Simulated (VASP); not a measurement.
A run of VASP 6.6.1 is set up as follows.

The input INCAR:

```
PREC = Accurate ; ENCUT = 520
EDIFF = 1E-6 ; ISMEAR = 0
SIGMA = 0.01 ; LREAL = Auto
LASPH = T ; NELM = 100
ALGO = Fast ; ISIF = 2
LWAVE = F ; LCHARG = F
LDIPOL = T ; IDIPOL = 3
DIPOL = 0.5 0.5 0.475 ; GGA = PE
NBANDS = 88
```

File KPOINTS:

```
Automatic mesh
0
Gamma
  4 2 1
```

Contents of POSCAR:

```
Ga4HN4
1.0
    3.1890000000      0.0000000000      0.0000000000
    0.0000000000      5.1850000000      0.0000000000
    0.0000000000      0.0000000000     25.2058500422
N Ga H
8 8 2
Direct
    1.0000000000      0.1315260786      0.3181651439
    0.5000000000      0.6230000000      0.3539093103
    0.5000000000      0.1243329022      0.4270675024
    0.0000000000      0.6235891807      0.4649525753
    1.0000000000      0.1250168459      0.5382933194
    0.5000000000      0.6224601258      0.5762860668
    0.5000000000      0.1287189016      0.6501369127
    0.0000000000      0.6220099432      0.6872736336
    1.0000000000      0.5137927143      0.3135769080
    0.5000000000      0.0000000000      0.3539093103
    0.5000000000      0.5031206920      0.4273838734
    0.0000000000      0.0010393307      0.4644178609
    1.0000000000      0.5045054753      0.5393308940
    0.5000000000     -0.0019515223      0.5740766052
    0.5000000000      0.5053987509      0.6539631638
    0.0000000000     -0.0302279327      0.6762519467
    1.0000000000      0.0590347764      0.2802644578
    1.0000000000      0.6080969829      0.2542978325
```

Potentials or basis: VASP PAW PBE potentials, release 64 (N, Ga_d, H).

Run with:

```bash
$ cat potpaw_PBE.64/N/POTCAR potpaw_PBE.64/Ga_d/POTCAR potpaw_PBE.64/H/POTCAR > POTCAR
$ mpirun -np 1 vasp_std > vasp.out
```

What does it give for the largest force?

0.181 eV/Å.

Estimate the band gap on the k mesh.

1.75 eV, direct.

Forces in eV/Å, atoms in the order of the input:
```
N    0.000  0.000 -0.003
N    0.000  0.108 -0.137
N    0.000 -0.001  0.000
N    0.000  0.003 -0.002
N    0.000  0.001  0.003
N    0.000  0.005 -0.007
N    0.000  0.007  0.010
N    0.000  0.019 -0.013
Ga   0.000  0.013 -0.025
Ga   0.000 -0.108  0.145
Ga   0.000 -0.001 -0.003
Ga   0.000 -0.003 -0.005
Ga   0.000  0.000  0.002
Ga   0.000 -0.014 -0.010
Ga   0.000  0.011  0.023
Ga   0.000 -0.032  0.013
H    0.000 -0.002 -0.011
H    0.000 -0.007  0.020
```

Caveat: the k mesh is coarse (spacing up to 0.61 Å⁻¹), so the values aren't converged. A hybrid or GW would open this gap; PBE tends to underestimate it.

The PBE single point behind this (18 atoms in its input) needed 4.3 min (wall time) on one MPI rank of Intel Xeon 6975P-C (Granite Rapids). The host was shared with other jobs, which can slow a run.
